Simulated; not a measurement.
Level of theory: DFT PBE, scalar-relativistic, plane waves, PAW. All cells share a 420 eV cutoff and Γ-centred k meshes spaced at most about 0.3 Å⁻¹ (about 0.25 or finer for metals, 2π included). No spin polarisation.

Each guess is relaxed in cell and atoms at zero pressure, on a coarse mesh first where it starts far from rest and then on a converged one. The steps can't lower the symmetry of the start, but it can rise. Energies are static (0 K, no zero-point motion).

Two unrelaxed guesses for La2P6Ru:

A.

```
La P Ru
1.0
    -3.56281    3.56281    3.66311
     3.56281   -3.56281    3.66311
     3.56281    3.56281   -3.66311
La P Ru
2 6 1
Direct
  0.75000 0.25000 0.50000
  0.25000 0.75000 0.50000
  0.79379 0.79379 0.58758
  0.79379 0.20621 0.00000
  0.20621 0.20621 0.41242
  0.20621 0.79379 0.00000
  0.65006 0.65006 0.00000
  0.34994 0.34994 0.00000
  0.00000 0.00000 0.00000
```

B.

```
La P Ru
1.0
     0.00000    4.44219    4.44219
     4.44219    0.00000    4.44219
     4.44219    4.44219    0.00000
La P Ru
2 6 1
Cartesian
  2.2211 2.2211 2.2211
  6.6633 6.6633 6.6633
  6.7788 4.4422 4.4422
  4.4422 6.7788 4.4422
  2.1056 4.4422 4.4422
  4.4422 2.1056 4.4422
  4.4422 4.4422 6.7788
  4.4422 4.4422 2.1056
  0.0000 0.0000 0.0000
```

Task: Do they relax into the same structure? If not, which is lower?

Result: No. A ends lower, by 62 meV/atom. A: I4/mmm at 20.7 Å³/atom → I4/mmm at 18.4 Å³/atom; B: Fm-3m at 19.5 Å³/atom → Fm-3m at 18.5 Å³/atom. Counting P atoms around La and Ru (those within 1.25 times the shortest such distance or 1.15 times the sum of covalent radii, 1.27 where that leaves under three; a plus sign parts nearer from farther groups), the end of A has La 8+4, Ru 6 and the end of B has La 12, Ru 6. End of A. Conventional cell: a = 6.637 Å, c = 7.501 Å. La has 8 P at 3.01 Å, 4 P at 3.36 Å, 2 La at 3.75 Å and 4 Ru at 3.81 Å; around P on a site of symmetry m2m lie 1 Ru at 2.47 Å, 2 P at 2.60 Å and 4 La at 3.01 Å; Ru is surrounded by 6 P at 2.41–2.47 Å and 8 La at 3.81 Å; 1 more site not described. End of B. Conventional cell: a = 8.733 Å. Around La lie 12 P at 3.10 Å and 4 Ru at 3.78 Å; P has 1 Ru at 2.41 Å, 4 P at 2.76 Å and 4 La at 3.10 Å; Ru has 6 P at 2.41 Å and 8 La at 3.78 Å.

Ends held by symmetry can be saddle points.
